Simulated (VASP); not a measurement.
# LuP in VASP: one cell, several levels of theory, part 2 of 2

The system is LuP, a lower-symmetry cell derived from the zincblende prototype, a generated structure that needn't be the ground state.

VASP 6.6.1, plane waves, PAW.

### 3 Single point with r2SCAN

Contents of INCAR:

```
ENCUT = 520.000000
SIGMA = 0.010000
EDIFF = 1.00e-07
ALGO = Normal
METAGGA = R2SCAN
PREC = Accurate
IBRION = -1
ISIF = 2
ISMEAR = 0
NBANDS = 14
NELM = 120
NSW = 0
LASPH = .TRUE.
LCHARG = .TRUE.
LELF = .TRUE.
LWAVE = .FALSE.
LREAL = .FALSE.
```

Contents of KPOINTS:

```
KPOINTS created by Atomic Simulation Environment
0
Gamma
8 8 8
0 0 0
```

Contents of KPOINTS_OPT:

```
special points
6
Reciprocal
0.0000000000 0.0000000000 0.0000000000 1
-0.5000000000 -0.5000000000 0.0000000000 1
-0.3750000000 -0.3750000000 0.2500000000 1
-0.3750000000 0.0000000000 0.3750000000 1
0.0000000000 0.0000000000 0.5000000000 1
-0.5000000000 -0.2500000000 0.2500000000 1
```

Contents of POSCAR:

```
Lu P
 1.0000000000000000
     0.0000000000000000    3.0687482069000001    3.0687482069000001
     2.9153107966000000    0.0000000000000000    3.0687482069000001
     2.9153107966000000    3.0687482069000001    0.0000000000000000
 Lu  P
   1   1
Cartesian
  0.0000000000000000  0.0000000000000000  0.0000000000000000
  1.4576553983000000  1.5343741034499998  1.5343741034499998
```

Launch:

```
mpirun -np 1 vasp_std
```

Printed to the terminal (iteration lines stand in OSZICAR):

```text
POSCAR found type information on POSCAR LuP
 POSCAR found :  2 types and       2 ions
 -----------------------------------------------------------------------------
|                                                                             |
|                                                                             |
|     You enforced a specific xc type in the INCAR file but a different       |
|     I HOPE YOU KNOW WHAT YOU ARE DOING!                                     |
|                                                                             |
 -----------------------------------------------------------------------------

 LDA part: xc-table for (None), standard interpolation
 POSCAR, INCAR and KPOINTS ok, starting setup
 FFT: planning ... GRIDC
 FFT: planning ... GRID_SOFT
 FFT: planning ... GRID
 WAVECAR not read
 entering main loop
 Start KPOINTS_OPT (optional k-point list driver)
k-point batch [1-6\6]
```

OSZICAR:

```text
N       E                     dE             d eps       ncg     rms          rms(c)
DAV:   1     0.308585277125E+01    0.30859E+01   -0.64391E+03  2430   0.102E+03
DAV:   2    -0.497698413680E+02   -0.52856E+02   -0.49135E+02  2780   0.387E+02
DAV:   3    -0.520742466028E+02   -0.23044E+01   -0.22911E+01  2578   0.549E+01
DAV:   4    -0.520967567873E+02   -0.22510E-01   -0.22478E-01  2418   0.380E+00
DAV:   5    -0.520971693735E+02   -0.41259E-03   -0.41244E-03  2352   0.485E-01    0.260E+01
DAV:   6    -0.495636858332E+02    0.25335E+01   -0.16040E+00  2814   0.225E+01    0.151E+01
DAV:   7    -0.495965075208E+02   -0.32822E-01   -0.69818E-01  3096   0.887E+00    0.395E+00
DAV:   8    -0.495893190505E+02    0.71885E-02   -0.69111E-02  3004   0.293E+00    0.810E-01
DAV:   9    -0.495893573175E+02   -0.38267E-04   -0.30489E-03  2474   0.439E-01    0.216E-01
DAV:  10    -0.495895112995E+02   -0.15398E-03   -0.88099E-04  2780   0.250E-01    0.149E-01
DAV:  11    -0.495894861553E+02    0.25144E-04   -0.15865E-04  3008   0.153E-01    0.541E-02
DAV:  12    -0.495894919217E+02   -0.57664E-05   -0.11245E-05  2542   0.260E-02    0.726E-03
DAV:  13    -0.495894915756E+02    0.34609E-06   -0.13078E-06  2802   0.134E-02    0.194E-03
DAV:  14    -0.495894912812E+02    0.29445E-06   -0.39695E-08  1330   0.311E-03    0.112E-03
DAV:  15    -0.495894911820E+02    0.99156E-07   -0.93289E-09  1300   0.280E-03
   1 F= -.49589491E+02 E0= -.49589491E+02  d E =-.145758E-75
       N       E                     dE             ncg
DAV:   1     0.810488407936E+03   -0.30024E+04      234
DAV:   2     0.516253555487E+03   -0.29423E+03      276
DAV:   3     0.501628610032E+03   -0.14625E+02      272
DAV:   4     0.501507193539E+03   -0.12142E+00      224
DAV:   5     0.501502743206E+03   -0.44503E-02      240
DAV:   6     0.501502622991E+03   -0.12022E-03      252
DAV:   7     0.501502619008E+03   -0.39834E-05      258
DAV:   8     0.501502618979E+03   -0.28766E-07      176
```

Parts of OUTCAR:

```text
k-points           NKPTS =     59   k-points in BZ     NKDIM =     59   number of bands    NBANDS=     14

   NELECT =      14.0000    total number of electrons

   dimension x,y,z NGX =    32 NGY =   32 NGZ =   32
   dimension x,y,z NGXF=    64 NGYF=   64 NGZF=   64

  energy-cutoff  :      520.00
  volume of cell :       54.91
      direct lattice vectors                 reciprocal lattice vectors
     0.000000000  3.068748207  3.068748207    -0.171508300  0.162932885  0.162932885
     2.915310797  0.000000000  3.068748207     0.171508300 -0.162932885  0.162932885
     2.915310797  3.068748207  0.000000000     0.171508300  0.162932885 -0.162932885

 k-points in reciprocal lattice and weights: KPOINTS created by Atomic Simulation Env
   0.00000000  0.00000000  0.00000000       0.002
   0.12500000  0.00000000  0.00000000       0.016
   0.25000000  0.00000000  0.00000000       0.016
   0.37500000  0.00000000  0.00000000       0.016
   0.50000000  0.00000000  0.00000000       0.008
   0.12500000  0.12500000  0.00000000       0.008
   0.25000000  0.12500000  0.00000000       0.031
   0.37500000  0.12500000  0.00000000       0.031
[... 51 more k-points ...]

 E-fermi :   1.5965

 k-point     1 :       0.0000    0.0000    0.0000
  band No.  band energies     occupation
      1     -25.0167      2.00000
      2     -24.9950      2.00000
      3     -24.9949      2.00000
      4      -8.0550      2.00000
      5       0.5482      2.00000
      6       0.5482      2.00000
      7       0.6283      2.00000
      8       5.1993      0.00000
      9       5.5068      0.00000
     10       5.9783      0.00000
     11       9.5281      0.00000
     12       9.5282      0.00000
     13       9.8712      0.00000
     14      11.6008      0.00000

 k-point     2 :       0.1250    0.0000    0.0000
  band No.  band energies     occupation
      1     -25.0231      2.00000
      2     -25.0015      2.00000
      3     -24.9969      2.00000
      4      -7.9276      2.00000
      5       0.2475      2.00000
      6       0.5980      2.00000
      7       0.6747      2.00000
      8       5.4105      0.00000
      9       5.6529      0.00000
     10       5.9662      0.00000
     11       9.1858      0.00000
     12       9.8691      0.00000
     13       9.9694      0.00000
     14      10.7852      0.00000

 k-point     3 :       0.2500    0.0000    0.0000
  band No.  band energies     occupation
      1     -25.0461      2.00000
      2     -25.0097      2.00000
      3     -25.0019      2.00000
      4      -7.6055      2.00000
      5      -0.3209      2.00000
      6       0.7000      2.00000
      7       0.8310      2.00000
      8       5.3968      0.00000
      9       5.6125      0.00000
     10       6.7341      0.00000
     11       8.2084      0.00000
     12       9.5791      0.00000
     13       9.6430      0.00000
     14       9.9791      0.00000

 k-point     4 :       0.3750    0.0000    0.0000
  band No.  band energies     occupation
      1     -25.0725      2.00000
      2     -25.0143      2.00000
      3     -25.0068      2.00000
      4      -7.2601      2.00000
      5      -0.7191      2.00000
      6       0.7712      2.00000
      7       0.9644      2.00000
      8       5.7643      0.00000
      9       5.8136      0.00000
     10       6.1235      0.00000
     11       7.7274      0.00000
     12       8.4915      0.00000
     13       8.5555      0.00000
     14      11.0861      0.00000

 k-point     5 :       0.5000    0.0000    0.0000
  band No.  band energies     occupation
      1     -25.0836      2.00000
      2     -25.0159      2.00000
      3     -25.0088      2.00000
      4      -7.1092      2.00000
      5      -0.8480      2.00000
      6       0.7907      2.00000
      7       1.0093      2.00000
      8       5.6076      0.00000
      9       6.1951      0.00000
     10       6.2051      0.00000
     11       7.4435      0.00000
     12       7.7373      0.00000
     13       7.9605      0.00000
     14      12.5791      0.00000

 k-point     6 :       0.1250    0.1250    0.0000
  band No.  band energies     occupation
      1     -25.0210      2.00000
      2     -25.0067      2.00000
      3     -24.9981      2.00000
      4      -7.8879      2.00000
      5       0.1403      2.00000
      6       0.6261      2.00000
      7       0.7396      2.00000
      8       5.0505      0.00000
      9       5.8796      0.00000
     10       6.1586      0.00000
     11       9.4587      0.00000
     12       9.5484      0.00000
     13       9.9923      0.00000
     14      10.2861      0.00000

 k-point     7 :       0.2500    0.1250    0.0000
  band No.  band energies     occupation
      1     -25.0359      2.00000
      2     -25.0162      2.00000
      3     -25.0024      2.00000
      4      -7.6313      2.00000
      5      -0.2759      2.00000
      6       0.7094      2.00000
      7       0.8583      2.00000
      8       4.7413      0.00000
      9       6.0545      0.00000
     10       6.9298      0.00000
     11       8.3123      0.00000
     12       9.1503      0.00000
     13       9.7361      0.00000
     14      10.7160      0.00000

 k-point     8 :       0.3750    0.1250    0.0000
  band No.  band energies     occupation
      1     -25.0619      2.00000
      2     -25.0201      2.00000
      3     -25.0083      2.00000
      4      -7.2891      2.00000
      5      -0.6162      2.00000
      6       0.7088      2.00000
      7       0.9795      2.00000
      8       4.8701      0.00000
      9       6.1008      0.00000
     10       6.3608      0.00000
     11       8.1132      0.00000
     12       8.4402      0.00000
     13       9.4707      0.00000
     14      10.8810      0.00000

 k-point     9 :       0.5000    0.1250    0.0000
  band No.  band energies     occupation
      1     -25.0788      2.00000
      2     -25.0215      2.00000
      3     -25.0124      2.00000
      4      -7.0657      2.00000
      5      -0.7403      2.00000
      6       0.6297      2.00000
      7       1.0391      2.00000
      8       5.1039      0.00000
      9       5.8020      0.00000
     10       6.2577      0.00000
     11       7.7418      0.00000
     12       8.2263      0.00000
     13       8.6237      0.00000
     14      12.4884      0.00000

 k-point    10 :      -0.3750    0.1250    0.0000
  band No.  band energies     occupation
      1     -25.0769      2.00000
      2     -25.0195      2.00000
      3     -25.0119      2.00000
      4      -7.1129      2.00000
      5      -0.7028      2.00000
      6       0.5952      2.00000
      7       1.0209      2.00000
      8       5.4352      0.00000
      9       5.5917      0.00000
     10       6.1840      0.00000
     11       7.9593      0.00000
     12       8.3082      0.00000
     13       8.7623      0.00000
     14      11.7092      0.00000

 k-point    11 :      -0.2500    0.1250    0.0000
  band No.  band energies     occupation
      1     -25.0588      2.00000
      2     -25.0132      2.00000
      3     -25.0080      2.00000
      4      -7.3971      2.00000
      5      -0.4998      2.00000
      6       0.6261      2.00000
      7       0.9195      2.00000
      8       5.1843      0.00000
      9       5.8973      0.00000
     10       6.5493      0.00000
     11       8.2241      0.00000
     12       8.7407      0.00000
     13       9.8880      0.00000
     14      10.3226      0.00000

 k-point    12 :      -0.1250    0.1250    0.0000
  band No.  band energies     occupation
      1     -25.0367      2.00000
      2     -25.0047      2.00000
      3     -25.0027      2.00000
      4      -7.7317      2.00000
      5      -0.1076      2.00000
      6       0.6309      2.00000
      7       0.7661      2.00000
      8       5.2435      0.00000
      9       5.7153      0.00000
     10       6.6484      0.00000
     11       8.6931      0.00000
     12       9.2141      0.00000
     13      10.4966      0.00000
     14      10.6906      0.00000

 k-point    13 :       0.2500    0.2500    0.0000
  band No.  band energies     occupation
      1     -25.0350      2.00000
      2     -25.0315      2.00000
      3     -25.0059      2.00000
      4      -7.4605      2.00000
      5      -0.5588      2.00000
      6       0.8642      2.00000
      7       1.0237      2.00000
      8       4.0981      0.00000
      9       6.4177      0.00000
     10       7.5212      0.00000
     11       8.3686      0.00000
     12       8.4447      0.00000
     13       8.8164      0.00000
     14      10.9899      0.00000

[... the tables of k-points 14 to 59 left out ...]

  Total        1.1321529      1.1057492      1.1057492      0.0000000      0.0000000     -0.0000000
  in kB       33.0353033     32.2648661     32.2648661      0.0000000      0.0000000     -0.0000000
  external PRESSURE =      32.5216785 kB  Pullay stress =       0.0000000 kB

 POSITION                                       TOTAL-FORCE (eV/Angst)
 -----------------------------------------------------------------------------------
      0.00000      0.00000      0.00000        -0.000000     -0.000000      0.000000
      1.45766      1.53437      1.53437         0.000000      0.000000     -0.000000
 -----------------------------------------------------------------------------------
    total drift:                                0.000003     -0.000003     -0.000003

  FREE ENERGIE OF THE ION-ELECTRON SYSTEM (eV)
  ---------------------------------------------------
  free  energy   TOTEN  =       -49.5894911820 eV

  energy  without entropy=      -49.5894911820  energy(sigma->0) =      -49.58949118
```

Hardware: 1 MPI rank of Intel Xeon Platinum 8488C, shared host.

The levels at the points of KPOINTS_OPT are read from vasprun.xml.

Near the gap, in eV above the top of the last filled band v; c is the band after it:

| point | v−1 | v | c | c+1 |
| --- | --- | --- | --- | --- |
| Γ | -0.92 | -0.84 | 3.73 | 4.04 |
| X | -0.08 | 0.00 | 1.80 | 3.77 |
| U | -0.98 | -0.16 | 2.18 | 4.19 |
| K | -0.98 | -0.16 | 2.18 | 4.19 |
| L | -0.68 | -0.46 | 4.14 | 4.73 |
| W | -1.60 | -0.19 | 2.14 | 3.90 |

The r2SCAN gap is 1.80 eV, direct at X. Pressure: 3.25 GPa; the forces vanish within 0.01 eV/Å.

Axes a, b and c in the maps are those of this run's conventional cell (a, b, c = 4.340, 4.340, 5.831 Å).

Density in a lattice plane of the grid's cell (edges 4.34 and 5.83 Å, at 0.000 of the third edge), which holds Lu and P.

Ten even steps from '0' (-0.31 e/Å³) to '9' (3.78 e/Å³):
```
875311000000011357
553210000000001235
221100000000000112
111000000000000011
000000000000000000
000000000000000000
000000000000000000
000000000000000000
000000000000000000
000000011111000000
000001111111110000
000011112221111000
000111122222111100
000111221112211100
001112220002221110
111112221112221111
221111222222211112
553211122222111235
875311111111111357
996421111111112469
```
Columns run along the first of these edges and rows up along the second, over one cell in 18 and 20 even steps from the bottom left corner. Atoms in the plane (fractional): Lu at (0.00, 0.00), P at (0.50, 0.25).

ELF in the same plane.

Ten even steps from ' ' (0.00) to '@' (0.87):
```
    --++--....--++**++--....--++--  
::--++++::    ..::--::..    ::++++--
::----::                      ::----
                                    
                                    
                                    
                                    
            ....::--::....          
          ..--++******++--..        
      ..::==**##%%%%%%%%**==::..    
    ..::++##%%@@@@@@@@@@%%##++::..  
    ::++##%%@@@@@@@@@@@@@@%%##++::  
  ..--**%%@@@@%%%%##%%%%@@@@%%**--..
  ..==##@@@@%%##==--==##%%@@@@##==..
    --**@@@@@@**--..--**@@@@@@**--  
    ..==%%@@@@%%++--++%%@@@@%%==..  
::::::::++@@@@@@%%##%%@@@@@@++::::::
::::::::--**@@@@@@@@@@@@@@**--::::::
    ..::::--**@@@@@@@@@@**--::::..  
    ..--::..--**%%%%%%**--..::--..  
```
Columns run along the first of these edges and rows up along the second, over one cell in 18 and 20 even steps from the bottom left corner. Atoms in the plane (fractional): Lu at (0.00, 0.00), P at (0.50, 0.25).

Both are smooth fields of the valence electrons: close to the nuclei they are not physical.

Outside the cores ELF peaks at 0.88 in the shell around P, 0.9 Å from P.

### 4 What came out

What follows sums up all 2 parts.

| level | gap (eV) | pressure (GPa) | unnamed code: gap (eV) | unnamed code: pressure (GPa) |
| --- | --- | --- | --- | --- |
| PBE | 1.48 | 4.16 | 1.45 | 4.02 |
| r2SCAN | 1.80 | 3.25 | 1.75 | 3.43 |

The gap spans 1.48 eV (PBE) to 1.80 eV (r2SCAN). Spin-orbit coupling is left out, though the cell holds Lu (Z = 71); in an element this heavy it can shift bands and gaps by tenths of an eV. The pressure is highest with PBE (4.2 GPa) and lowest with r2SCAN (3.3 GPa), which orders the cells that they would relax to. The two programs agree on the gap within 0.05 eV, far less than the spread between functionals. Each program uses its own PAW datasets and cutoff. VASP's cell holds 14 valence electrons and the unnamed code's 30.

Wall times with 2 atoms in the input: PBE single point, 70 s; r2SCAN single point, 3.4 min. They ran on one MPI rank of Intel Xeon Platinum 8488C. Each time covers all that its run computed. The machines were shared with other jobs.
